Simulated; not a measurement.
# Relaxing PtBr

Level of theory: DFT PBE, scalar-relativistic, plane waves, PAW. Cutoff 420 eV, Γ-centred k mesh, Gaussian smearing, no spin polarisation in the final step.

PtBr was placed on the tenorite structure type (C2/c, No. 15), with Pt in place of Cu, Br in place of O, at a guessed volume.

```xyz
4
Lattice="3.0491 -2.2281 0.0000 3.0491 2.2281 0.0000 -1.1067 0.0000 6.5853" Properties=species:S:1:pos:R:3 pbc="T T T"
Pt    1.5245    1.1141    0.0000
Pt    0.9712   -1.1141    3.2927
Br    2.7724   -0.3636    1.6463
Br    2.2190    0.3636    4.9390
```

Steps on the 6×6×4 mesh (4 atoms). 6 of 6 steps are shown, and the free energy counts from the last. Trial steps that were taken back and renewals of the plane-wave basis can be among the rows.

```
step  ΔF (meV/atom) V (Å³/atom) P (GPa) largest force component (eV/Å)
   1           51.6        22.37     2.44                           0.447
   2           16.7        23.28    -0.80                           0.238
   3            4.2        23.09    -0.01                           0.066
   4            1.1        22.85    -0.04                           0.050
   5            0.0        22.71     0.04                           0.020
   6            0.0        22.71     0.04                           0.020
```

A final relaxation ran on a 14×14×8 mesh. The relaxed crystal, C2/c (No. 15):

```
Pt Br
1.0
     2.96807   -2.34745    0.00000
     2.96807    2.34745    0.00000
    -2.18031    0.00000    6.54371
Pt Br
2 2
Direct
  0.00000 0.50000 0.00000
  0.50000 0.00000 0.50000
  0.58711 0.41289 0.25000
  0.41289 0.58711 0.75000
```

```
Volume per atom          : 22.80 Å³
Density                  : 10.02 g/cm³
Energy over the elements : 0.42 eV/atom
Gap on the 14×14×8 mesh  : 0 eV (a metal)
```

Formation energies are uncorrected and refer to the elements' standard structures at the same level.

The final run used a 14×14×8 mesh on its 4-atom cell and 0.10 eV smearing. The k mesh leaves about 4 meV/atom of noise in metals. Spin–orbit coupling is left out.

Symmetry constrained the relaxation, so the result can be a saddle point.

Cost: 3 runs of about 6.2 core-minutes in all, on Arm Neoverse V2 (shared hosts).